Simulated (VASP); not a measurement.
**CsCl (strained zincblende), r²SCAN single-point calculation: the unnamed code's output and VASP's**

```yaml
crystal:
  lattice:
    - [0.00000, 3.77051, 4.12115]
    - [3.77051, 0.00000, 4.12115]
    - [3.77051, 3.77051, 0.00000]
  atoms:
    - { symbol: Cs, position: [0.00000, 0.00000, 0.00000] }
    - { symbol: Cl, position: [0.25000, 0.25000, 0.25000] }
```

The unnamed code printed

```
SCF 1 converged in 6 iterations: F = -6773.677323 eV  dr2 = 9.39e-9
  greatest PAW one-centre occupation: 0.928 electrons in one spin orbital (limit 2), on the Cl atom at site 1 (counted from 0), in its partial waves of l = 0
NSCF: frozen V_eff on 6 k-points
SCF converged after 6 iterations
Free energy (F): -6773.677323 eV
Harris-Foulkes:  -6773.677323 eV  (|F-HF|=1.09e-8)
Internal energy: -6773.677323 eV  (E = F + TS)
E sigma→0 (E₀):  -6773.677323 eV
Fermi energy:    -1.011452 eV
--- Per-component energies (eV) ---
  E_band       = -118.015903
  E_kinetic    = 303.970106
  E_local      = -717.126438  (includes V_loc(G=0)·N_el)
  E_nonlocal   = 57.482570
  E_hartree    = 256.296853
  E_xc         = -267.564942
  E_vxc        = -274.247772  (∫ρ·V_xc dr)
  E_paw        = -5759.798214  (= ΣΔE_a)
  E_vpaw       = -15.037929  (= ΣTr[D̂ρ^β])
  E_aug_tail   = 0.000036  (compensation charges beyond the density's cutoff)
  E_vtau       = 14.350143  (kinetic-family band-sum trace: ∫τ·v_τ [+ j·A + Jᵃ·Aᵃ] dr)
  E_ewald      = -646.850766
  E_core_change = -0.086528  (= ΣΔE_core)
  E_smearing   = -0.000000  (= −TS)
  E_closure    = 0.000000  (closes the sum)
  Σ components = -6773.677323   (vs F -6773.677323, Δ=0.00e0)
--- Forces (eV/Å), atoms counted from 1 ---
  atom   1  Cs    -0.00000000    -0.00000000    -0.00000000
  atom   2  Cl     0.00000000     0.00000000     0.00000000
  max |Σ_I F_I| component: 3.47e-17 eV/Å
--- Stress (GPa, compression-positive) ---
        0.073725      -0.000000      -0.000000
        0.000000       0.073725      -0.000000
       -0.000000      -0.000000       0.005965
  P = ⅓ Tr σ = 0.0511 GPa (0.511 kbar)
--- Band table (eV; the first three rows and the last of 30) ---
  k-point 0: bands = ["-20.6564", "-13.3645", "-7.1069", "-7.1069", "-7.1022", "-1.2547", "-1.2525", "-1.2525", "3.9204", "7.0857", "7.6856", "7.7493"]
  k-point 1: bands = ["-20.6532", "-13.3779", "-7.1233", "-7.1139", "-7.1032", "-1.2709", "-1.2258", "-1.2174", "4.2793", "6.9060", "7.3512", "7.7749"]
  k-point 2: bands = ["-20.6466", "-13.4046", "-7.1548", "-7.1276", "-7.1086", "-1.2484", "-1.1770", "-1.1731", "5.0773", "6.8432", "7.0925", "7.1734"]
  k-point 29: bands = ["-20.6410", "-13.4416", "-7.1826", "-7.1826", "-7.0094", "-1.4130", "-1.0199", "-1.0199", "5.4336", "5.6503", "8.3316", "8.4287"]
```

Each program uses its own PAW datasets. VASP's cell holds 16 valence electrons and the unnamed code's 16. The unnamed code's stress includes a Pulay correction; VASP's doesn't.

**Question.** What does VASP give for the same cell and level of theory?

**Answer.** gap between bands v and c 4.93 eV; least direct gap 5.17 eV; pressure 0.1 GPa.

From OUTCAR

```
k-points           NKPTS =     30   k-points in BZ     NKDIM =     30   number of bands    NBANDS=     15

   NELECT =      16.0000    total number of electrons

   dimension x,y,z NGX =    42 NGY =   42 NGZ =   40
   dimension x,y,z NGXF=    84 NGYF=   84 NGZF=   80

  energy-cutoff  :      520.00
  volume of cell :      117.18
      direct lattice vectors                 reciprocal lattice vectors
     0.000000000  3.770505147  4.121147526    -0.132608226  0.132608226  0.121325431
     3.770505147  0.000000000  4.121147526     0.132608226 -0.132608226  0.121325431
     3.770505147  3.770505147  0.000000000     0.132608226  0.132608226 -0.121325431

 k-points in reciprocal lattice and weights: KPOINTS created by Atomic Simulation Env
   0.00000000  0.00000000  0.00000000       0.005
   0.16666667  0.00000000  0.00000000       0.037
   0.33333333  0.00000000  0.00000000       0.037
   0.50000000  0.00000000  0.00000000       0.019
   0.16666667  0.16666667  0.00000000       0.009
   0.33333333  0.16666667  0.00000000       0.037
   0.50000000  0.16666667  0.00000000       0.037
  -0.33333333  0.16666667  0.00000000       0.037
   ...

 E-fermi :  -2.9450

 k-point     1 :       0.0000    0.0000    0.0000
  band No.  band energies     occupation
      1     -22.6674      2.00000
      2     -15.3629      2.00000
      3      -9.1029      2.00000
      4      -9.1029      2.00000
      5      -9.0972      2.00000
      6      -3.2460      2.00000
      7      -3.2440      2.00000
      8      -3.2440      2.00000
      9       1.9227      0.00000
     10       5.0977      0.00000
     11       5.6954      0.00000
     12       5.7711      0.00000
     13       6.3206      0.00000
     14       6.3206      0.00000
     15       8.2698      0.00000

 k-point     2 :       0.1667    0.0000    0.0000
  band No.  band energies     occupation
      1     -22.6641      2.00000
      2     -15.3764      2.00000
      3      -9.1192      2.00000
      4      -9.1099      2.00000
      5      -9.0983      2.00000
      6      -3.2622      2.00000
      7      -3.2172      2.00000
      8      -3.2089      2.00000
      9       2.2825      0.00000
     10       4.9209      0.00000
     11       5.3660      0.00000
     12       5.7910      0.00000
     13       6.3401      0.00000
     14       6.6563      0.00000
     15       7.6069      0.00000

 k-point     3 :       0.3333    0.0000    0.0000
  band No.  band energies     occupation
      1     -22.6576      2.00000
      2     -15.4032      2.00000
      3      -9.1507      2.00000
      4      -9.1236      2.00000
      5      -9.1038      2.00000
      6      -3.2394      2.00000
      7      -3.1684      2.00000
      8      -3.1643      2.00000
      9       3.0828      0.00000
     10       4.8576      0.00000
     11       5.1070      0.00000
     12       5.1878      0.00000
     13       6.5863      0.00000
     14       6.6026      0.00000
     15       7.0194      0.00000

 k-point     4 :       0.5000    0.0000    0.0000
  band No.  band energies     occupation
      1     -22.6543      2.00000
      2     -15.4165      2.00000
      3      -9.1665      2.00000
      4      -9.1304      2.00000
      5      -9.1074      2.00000
      6      -3.2064      2.00000
      7      -3.1580      2.00000
      8      -3.1382      2.00000
      9       3.6721      0.00000
     10       4.3897      0.00000
     11       4.9889      0.00000
     12       5.2244      0.00000
     13       6.3498      0.00000
     14       6.6241      0.00000
     15       7.4738      0.00000

 k-point     5 :       0.1667    0.1667    0.0000
  band No.  band energies     occupation
      1     -22.6636      2.00000
      2     -15.3825      2.00000
      3      -9.1222      2.00000
      4      -9.1222      2.00000
      5      -9.0733      2.00000
      6      -3.2951      2.00000
      7      -3.1868      2.00000
      8      -3.1868      2.00000
      9       2.3461      0.00000
     10       4.3275      0.00000
     11       5.8712      0.00000
     12       6.0060      0.00000
     13       6.4552      0.00000
     14       6.4553      0.00000
     15       8.0522      0.00000

 k-point     6 :       0.3333    0.1667    0.0000
  band No.  band energies     occupation
      1     -22.6584      2.00000
      2     -15.4055      2.00000
      3      -9.1581      2.00000
      4      -9.1385      2.00000
      5      -9.0536      2.00000
      6      -3.3001      2.00000
      7      -3.1413      2.00000
      8      -3.1311      2.00000
      9       2.9509      0.00000
     10       4.0875      0.00000
     11       5.6001      0.00000
     12       5.7528      0.00000
     13       6.5447      0.00000
     14       6.6725      0.00000
     15       7.3800      0.00000

 ...

  Total        0.0555027      0.0555027      0.0094117      0.0000000      0.0000000      0.0000000
  in kB        0.7588882      0.7588882      0.1286861      0.0000000      0.0000000      0.0000000
  external PRESSURE =       0.5488208 kB  Pullay stress =       0.0000000 kB

 POSITION                                       TOTAL-FORCE (eV/Angst)
 -----------------------------------------------------------------------------------
      0.00000      0.00000      0.00000         0.000000      0.000000      0.000000
      1.88525      1.88525      2.06057        -0.000000     -0.000000     -0.000000
 -----------------------------------------------------------------------------------
    total drift:                               -0.000002     -0.000002      0.000002

  FREE ENERGIE OF THE ION-ELECTRON SYSTEM (eV)
  ---------------------------------------------------
  free  energy   TOTEN  =       -35.2651166754 eV

  energy  without entropy=      -35.2651166754  energy(sigma->0) =      -35.26511668
```

Timing: the r2SCAN single point behind this (2 atoms in its input) needed 1.8 min of wall time on one MPI rank of Intel Xeon 6975P-C. The command was `mpirun -np 1 vasp_std`. The host was shared, so the time is rough.
